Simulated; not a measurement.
All numbers below come from DFT PBE, scalar-relativistic, plane waves, PAW. Settings: cutoff 420 eV, Γ-centred meshes spaced at most about 0.3 Å⁻¹, and about 0.25 Å⁻¹ or finer for metals (2π included), Gaussian smearing. No spin polarisation in the final relaxations.

Temperature and zero-point effects are left out.

Two forms of Zr2Al3N were relaxed alike.

A.

```yaml
crystal:
  lattice:
    - [5.27439, 0.00000, 0.00000]
    - [-2.63720, 4.56776, 0.00000]
    - [0.00000, 0.00000, 6.79021]
  atoms:
    - { symbol: Zr, position: [0.00000, 0.00000, 0.78054] }
    - { symbol: Zr, position: [0.00000, 0.00000, 0.21946] }
    - { symbol: Al, position: [0.50000, 0.00000, 0.00000] }
    - { symbol: Al, position: [0.00000, 0.50000, 0.00000] }
    - { symbol: Al, position: [0.50000, 0.50000, 0.00000] }
    - { symbol: N, position: [0.00000, 0.00000, 0.50000] }
```

B.

```yaml
crystal:
  lattice:
    - [4.56919, 0.00000, 0.00000]
    - [-2.28459, 3.95703, 0.00000]
    - [0.00000, 0.00000, 5.81330]
  atoms:
    - { symbol: Zr, position: [0.33333, 0.66667, 0.64603] }
    - { symbol: Zr, position: [0.66667, 0.33333, 0.64603] }
    - { symbol: Al, position: [0.33333, 0.66667, 0.16126] }
    - { symbol: Al, position: [0.66667, 0.33333, 0.16126] }
    - { symbol: Al, position: [0.00000, 0.00000, 0.97440] }
    - { symbol: N, position: [0.00000, 0.00000, 0.65301] }
```

Question: Which would you expect to be lower, and how large is the difference?

Answer: A is lower, by 0.31 eV/atom. A has space group P6/mmm (No. 191), 27.3 Å³/atom and no gap on its mesh; B has space group P6mm (No. 183), 17.5 Å³/atom and no gap. Counting Al or Zr atoms around N (for each partner element, those within 1.25 times its shortest distance or 1.15 times the sum of covalent radii, where it is the nearest in units of that sum or under 1.3), A has N 2 and B has N 7. The lower one is the more open, so pressure narrows the difference. In A, Zr is surrounded by 1 N at 1.90 Å, 1 Zr at 2.98 Å, 6 Al at 3.03 Å and 1 Zr at 3.81 Å; Al is surrounded by 4 Al at 2.64 Å and 4 Zr at 3.03 Å; around N lie 2 Zr at 1.90 Å. In B, Zr is surrounded by 3 Zr at 2.64 Å, 3 N at 2.64 Å, 1 Al at 2.82 Å, 1 Al at 3.00 Å and 3 Al at 3.26 Å; Al on a site of symmetry 3m is surrounded by 3 Al at 2.64 Å, 1 Zr at 2.82 Å, 3 Al at 2.85 Å and 1 Zr at 3.00 Å; N is surrounded by 1 Al at 1.87 Å and 6 Zr at 2.64 Å; 1 more site not described. Both come from invented guesses. A third cell relaxed alike, in Cmmm, lies 196 meV/atom below the lower of the two.

A magnetic state wasn't ruled out in cells without spin, among them P6mm. Cells relaxed within their symmetry can be saddle points.

Cost: 3 of the runs behind this (PBE cell relaxation; inputs of 6 atoms) took 1.8 to 2.9 min of wall time each, on one thread of Arm Neoverse V2. Launch command: `dft run input.yaml --threads 1 --pin off --max-ram 2560MiB --backend cpu --events-out ev --progress --plain --runs-dir out`. The hosts were shared, and the program was a development build.
